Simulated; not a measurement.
Method: DFT PBE, scalar-relativistic, plane waves, PAW. All cells share a 420 eV cutoff and Γ-centred k meshes spaced at most about 0.3 Å⁻¹ (about 0.25 or finer for metals, 2π included). No spin polarisation.

These are static total energies at zero pressure.

Two forms of AlH5 were relaxed alike.

1. Space group Cmmm (No. 65), orthorhombic, a = 3.561 Å, b = 6.757 Å, c = 4.385 Å. Al is surrounded by 2 H at 1.78 Å and 4 H at 2.05 Å; H on a site of symmetry m has 1 H at 0.84 Å, 1 Al at 2.05 Å and 1 H at 2.07 Å; around H on a site of symmetry mmm lie 2 Al at 1.78 Å.

2. Space group P-1 (No. 2), triclinic, a = 3.513 Å, b = 3.524 Å, c = 7.017 Å, α = 90.0°, β = 90.0°, γ = 90.2°. Around Al lie 6 H at 1.74–1.77 Å; H on a site of symmetry 1 has 2 Al at 1.74–1.77 Å; around H on a second site of symmetry 1 lie 2 Al at 1.75–1.77 Å; around H on a third site of symmetry 1 lies 1 H at 0.75 Å; around H on a fourth site of symmetry 1 lies 1 H at 0.75 Å; 2 more sites not described.

Question: Which is lower in energy, and by how much?

Answer: Cell 2 is lower, by 282 meV/atom. Cell 1 has space group Cmmm (No. 65), 8.8 Å³/atom and no gap on its mesh; cell 2 has space group P-1 (No. 2), 7.2 Å³/atom and a gap of 0.25 eV. Counting H atoms around Al (those within 1.25 times the shortest such distance or 1.15 times the sum of covalent radii; a plus sign parts nearer from farther groups), cell 1 has Al 2+4 and cell 2 has Al 6. Cell 1 holds H–H pairs (shortest 0.84 Å); cell 2 holds H–H pairs as short as in free H₂ molecules (shortest 0.75 Å). Even the lower one lies +0.08 eV/atom against the reference forms of the elements (uncorrected), a margin that errors in the energy of the gaseous reference can exceed. Origin: cell 1, invented; cell 2, invented, then shaken at random and relaxed again. Shaken at random and relaxed again, cell 1 falls into a cell with space group P1 (No. 1), 220 meV/atom lower, so it is a saddle point or a shallow minimum. Checks on cell 2: imaginary modes on a 2×2×1 q mesh (to 81i cm⁻¹).

No dispersion correction is applied, so the spacing and binding between layers, chains or molecules are poorly described (Cmmm), and this can change margins and order among such cells. Kohn–Sham gaps at this level usually fall short of measured ones. With hydrogen, zero-point motion can shift such differences by 10 meV/atom or more. Cells without such a test can be saddle points.
